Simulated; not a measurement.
# BiRh, one cell by several methods

```xyz
2
Lattice="0.0000 3.0531 3.0531 3.0531 0.0000 3.0531 3.0531 3.0531 0.0000" Properties=species:S:1:pos:R:3 pbc="T T T"
Rh    0.0800    0.0000    0.0000
Bi    1.5266    1.5266    1.5266
```

Atoms are numbered in the order listed.

Conventional cell: a = 4.318 Å, b = 4.318 Å, c = 6.106 Å, α = 90.00°, β = 90.00°, γ = 90.00°. Rh (atom 1) has 4 Bi at 2.60 to 2.69 Å as nearest neighbours. Bi (atom 2) is surrounded by 4 Rh at 2.60 to 2.69 Å.

The structure comes from a relaxation in the same program, started in the zincblende type. Whether it is a known phase or the ground state wasn't checked. The listed cell was then made from it by scaling, straining or moving an atom.

Spin–orbit coupling is left out, though it moves levels of the heavy atoms by tenths of an eV or more.

Levels of theory: DFT, PBE, PAW with the program's default frozen-core files, scalar-relativistic; DFT, PBE, all-electron PAW with datasets made for the crystal, scalar-relativistic; DFT, PBE, all-electron LAPW, scalar-relativistic.

For PAW: a Γ-centred 9×9×9 k mesh, Fermi–Dirac smearing of 0.05 eV, cutoff 420 eV, no spin polarisation. The crystal-made all-electron datasets (AE datasets) take a cutoff of 300 eV at this cell. LAPW targets a basis error of 1 meV/atom. The runs share mesh, smearing and spin set-up. Plane-wave (PAW) pressures include the program's estimate of the Pulay term.

Stress and pressure are positive in compression.

The change that made this cell: atom 1 (Rh) moved by (0.0800, 0.0000, 0.0000) Å.

```
              quantity     PAW  AE datasets    LAPW
        pressure (GPa)    0.23         0.23    0.23
       stress xx (GPa)   -0.01         0.00    0.00
       stress yy (GPa)    0.35         0.35    0.35
       stress zz (GPa)    0.35         0.35    0.35
       stress yz (GPa)    2.68         2.67    2.67
force on Rh1, x (eV/Å)  -0.665       -0.664  -0.664
force on Bi2, x (eV/Å)   0.665        0.664   0.664
```

PAW's pressure differs from the LAPW value by about 0.01 GPa or less.

Time and hardware: 3 timed runs behind this (inputs of 2 atoms) took 7.2 to 82 s of wall time each, on one thread of Intel Xeon 6975P-C (Granite Rapids). Launch command: `dft run input.yaml --threads 1 --pin off --max-ram 2048MiB --backend cpu --events-out ev --progress --plain --runs-dir out`. The hosts were shared, and the program was a development build.
